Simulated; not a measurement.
All numbers below come from an electronic-structure code, DFT PBE, scalar-relativistic, plane waves, PAW. All cells share a 420 eV cutoff and Γ-centred k meshes spaced at most about 0.3 Å⁻¹ (about 0.25 or finer for metals, 2π included). No spin polarisation.

These are static total energies at zero pressure.

Compare these two cells of SnP4, each relaxed at this level.

A.

```
Sn P
1.0
     4.40746    0.00000    0.00000
    -1.25816    5.42003    0.00000
    -1.80741   -2.37513    8.93806
Sn P
2 8
Cartesian
  1.6708 1.5844 7.1669
  -0.3289 1.4605 1.7712
  0.4572 -1.2800 8.7912
  1.8325 -1.1439 7.0498
  0.8586 4.4366 3.6729
  0.4833 -1.3917 5.2652
  0.8847 4.3249 0.1469
  -0.4906 4.1888 1.8883
  -0.8446 1.7850 5.3355
  2.1865 1.2599 3.6026
```

B.

```
Sn P
1.0
     1.68690    0.97393    9.56836
    -1.68690    0.97393    9.56836
     0.00000   -1.94787    9.56836
Sn P
1 4
Direct
  0.00000 0.00000 0.00000
  0.42419 0.42419 0.42419
  0.80003 0.80003 0.80003
  0.19997 0.19997 0.19997
  0.57581 0.57581 0.57581
```

Question: Which form is favoured at zero pressure, and by what margin per atom?

Answer: A is lower, by 63 meV/atom. A has space group P-1 (No. 2), 21.4 Å³/atom and no gap on its mesh; B has space group R-3m (No. 166), 18.9 Å³/atom and no gap. Counting P atoms around Sn (those within 1.25 times the shortest such distance or 1.15 times the sum of covalent radii; the shortest distance is added where it is long for a bond), A has Sn 6 and B has Sn 6 from 3.3 Å. A and B both hold P–P nets. Both come from invented guesses.

No dispersion correction is applied, so the spacing and binding between layers, chains or molecules are poorly described (R-3m), and this can change margins and order among such cells. Cells relaxed within their symmetry can be saddle points.
